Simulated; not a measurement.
input.yaml

```yaml
crystal:
  lattice:
    - [4.8403420387, 0.0, 0.0]
    - [-2.4201710194, 4.1918591685, 0.0]
    - [0.0, 0.0, 2.8016345037]
  atoms:
    - { symbol: As, position: [0.0, 1.0, 0.0] }
    - { symbol: As, position: [0.3333333333, 0.6666666667, 0.5] }
    - { symbol: As, position: [0.6666666667, 0.3333333333, 0.5] }
hamiltonian:
  xc: r2scan
  pseudopotentials:
    kind: paw
    paw:
      As: "pseudopotentials/As.paw"
basis:
  ecutwfc: 500
  fft_grid_basis: typed
kpoints:
  mp_grid: { grid: [9, 9, 13], shift: [0, 0, 0] }
magnetization:
  spin_polarized: false
scf:
  occupations: { method: fermi_dirac, width: 0.1 }
  lower_state_search: "off"
output:
  stress: true
  write_density: true
  write_potential: true
  elf: true
  volumetric_format: npy
```

and its output:

```
Engine: dft, x86_64-unknown-linux-gnu
Pseudopotentials: kind: paw
Pseudopotential: As, paw, valence charge 15, recommended cutoff 500 eV (meta_gga) 
Functional definition: r2SCAN
  parameter k0 = 0.174
  parameter k1 = 0.065
  parameter a1 = 4.9479
  exchange = r2scan_x(k0 = k0, k1 = k1, a1 = a1)
  correlation = r2scan_c
Crystal: 3 atoms, lattice volume = 56.845 Å³
Basis set: ecut = 500 eV, 1445 PW (Γ), exchange–correlation on 144×144×96 points (64 copies of the dense FFT grid, shifted against one another)
Bands: 27, of which v1, the nominal top of the filled ones, is band 23 counted from 1 (22 counted from 0)
Symmetry: 24 space group operations
Space group: P6/mmm (ITA 191), of the structure as read, at distance tolerance 3.8e-5 Å
k-points: 84 of 1053
Non-local potential: As, projectors of the file, l = 0: 2, l = 1: 2, l = 2: 3, l = 3: 1
PAW form: soft (Blöchl's): semilocal exchange-correlation on the pseudo side does not see the compensation charge
PAW frozen core: As, regenerated for the run's functional (the file was generated under x = pbe(κ = 0.804, μ = 0.2195149727645171), c = pbe(β = 0.06672455060314922))
PAW one-centre angular grid: As, 590 points (default); XC on 160 Gauss nodes
Initial density: superposition of atomic densities (neutral atoms: chi_scale 0, normalization atom), corrected by the library's trained network
Initial wavefunctions: pseudopotential atomic-orbital guess
Functional: x = r2scan, c = r2scan; τ floored in thin density (d = 2e-4 eV/Å³)
SCF iter   1: F=-14591.861825 eV  HF=-14591.839655 eV  |F-HF|=2.22e-2  |Δ(HF+E_count)|=         —  Δρ=3.35e-3  dr2=6.06e-3  dr2_τ=1.69e-3  ethr=1.77e-3  ⟨swp⟩=5.2  Hψ=8823  notcnv=0
SCF iter   2: F=-14591.871733 eV  HF=-14591.870374 eV  |F-HF|=1.36e-3  |Δ(HF+E_count)|=   3.07e-2  Δρ=2.23e-3  dr2=2.57e-3  dr2_τ=2.43e-5  ethr=1.35e-5  ⟨swp⟩=2.0  Hψ=5539  notcnv=0  defer=3
SCF iter   3: F=-14591.872350 eV  HF=-14591.871786 eV  |F-HF|=5.65e-4  |Δ(HF+E_count)|=   1.41e-3  Δρ=1.36e-3  dr2=9.39e-4  dr2_τ=9.79e-6  ethr=5.72e-6  ⟨swp⟩=2.0  Hψ=2897  notcnv=0  defer=3
SCF iter   4: F=-14591.872579 eV  HF=-14591.872568 eV  |F-HF|=1.06e-5  |Δ(HF+E_count)|=   7.83e-4  Δρ=2.14e-4  dr2=2.93e-5  dr2_τ=2.91e-7  ethr=2.09e-6  ⟨swp⟩=2.0  Hψ=3249  notcnv=0  defer=3
SCF iter   5: F=-14591.872586 eV  HF=-14591.872588 eV  |F-HF|=1.84e-6  |Δ(HF+E_count)|=   1.98e-5  Δρ=5.01e-5  dr2=1.75e-6  dr2_τ=5.25e-8  ethr=6.52e-8  ⟨swp⟩=2.0  Hψ=3337  notcnv=0  defer=3
SCF iter   6: F=-14591.872588 eV  HF=-14591.872588 eV  |F-HF|=9.12e-8  |Δ(HF+E_count)|=   8.03e-8  Δρ=2.57e-5  dr2=3.29e-7  dr2_τ=2.60e-9  ethr=3.90e-9  ⟨swp⟩=2.0  Hψ=4196  notcnv=0  defer=3
SCF iter   7: F=-14591.872588 eV  HF=-14591.872588 eV  |F-HF|=4.00e-9  |Δ(HF+E_count)|=   3.20e-8  Δρ=6.74e-6  dr2=1.85e-8  dr2_τ=2.95e-10  ethr=2.22e-10  ⟨swp⟩=8.2  Hψ=14266  notcnv=0
SCF 1 converged in 7 iterations: F = -14591.872588 eV  dr2 = 1.85e-8
SCF converged after 7 iterations
Free energy (F): -14591.872588 eV
Harris-Foulkes:  -14591.872588 eV  (|F-HF|=4.00e-9)
Internal energy: -14591.815253 eV  (E = F + TS)
E sigma→0 (E₀):  -14591.843921 eV
Entropy (-TS):   -0.057335 eV (-19.112 meV/atom)
Fermi energy:    12.399196 eV
--- Per-component energies (eV) ---
  E_band       = -647.858624
  E_kinetic    = 306.133903
  E_local      = -4358.948465  (includes V_loc(G=0)·N_el)
  E_nonlocal   = -2011.620799
  E_hartree    = 2495.223992
  E_xc         = -222.048765
  E_vxc        = -253.489539  (∫ρ·V_xc dr)
  E_paw        = -5539.730798  (= ΣΔE_a)
  E_vpaw       = 665.820308  (= ΣTr[D̂ρ^β])
  E_aug_tail   = -0.000016  (compensation charges beyond the density's cutoff)
  E_vtau       = 13.805590  (kinetic-family band-sum trace: ∫τ·v_τ [+ j·A + Jᵃ·Aᵃ] dr)
  E_ewald      = -5256.452081
  E_core_change = -4.372223  (= ΣΔE_core)
  E_smearing   = -0.057335  (= −TS)
  E_closure    = 0.000000  (closes the sum)
  Σ components = -14591.872588   (vs F -14591.872588, Δ=0.00e0)
--- Stress (GPa, compression-positive) ---
       -0.187046      -0.000000       0.000000
       -0.000000      -0.187046       0.000000
        0.000000       0.000000       1.729758
  P = ⅓ Tr σ = 0.4519 GPa (4.519 kbar)
--- Band table (eV; the first three rows and the last of 84) ---
  k-point 0: bands = ["-24.6647", "-24.6432", "-24.6432", "-24.6350", "-24.6180", "-24.6180", "-24.6088", "-24.6088", "-24.5953", "-24.5953", "-24.5175", "-24.4693", "-24.4693", "-24.4639", "-24.4639", "-3.4588", "2.1731", "2.3640", "7.4841", "7.4841", "7.7862", "7.7862", "15.1982", "18.2603", "18.2603", "19.4393", "19.4620"]
  k-point 1: bands = ["-24.6606", "-24.6430", "-24.6430", "-24.6308", "-24.6180", "-24.6180", "-24.6103", "-24.6103", "-24.5965", "-24.5965", "-24.5133", "-24.4691", "-24.4691", "-24.4651", "-24.4651", "-3.3466", "2.2599", "2.4706", "7.5823", "7.5823", "7.9017", "7.9017", "13.9482", "18.2041", "18.2041", "18.5274", "18.5481"]
  k-point 2: bands = ["-24.6492", "-24.6426", "-24.6426", "-24.6190", "-24.6179", "-24.6179", "-24.6144", "-24.6144", "-24.5997", "-24.5997", "-24.5016", "-24.4685", "-24.4685", "-24.4684", "-24.4684", "-3.0113", "2.5067", "2.7881", "7.8706", "7.8706", "8.2464", "8.2464", "11.7740", "16.6136", "16.6309", "17.9491", "17.9491"]
  k-point 83: bands = ["-24.6579", "-24.6351", "-24.6338", "-24.6338", "-24.6244", "-24.6244", "-24.6134", "-24.5983", "-24.5732", "-24.5732", "-24.4861", "-24.4861", "-24.4667", "-24.4667", "-24.4444", "2.2514", "2.2514", "2.7323", "6.0624", "6.8701", "6.8701", "11.7024", "12.7453", "12.7453", "13.9504", "13.9504", "17.9752"]
```

Command:

```sh
dft run input.yaml --threads 1 --pin off --max-ram 3584MiB --backend cpu --events-out ev --progress --plain --runs-dir out
```

On 1 thread of Intel(R) Xeon(R) Platinum 8259CL CPU @ 2.50GHz (Skylake/Cascade Lake) (shared host) this took about 23 s of wall time and 23 s of CPU time.
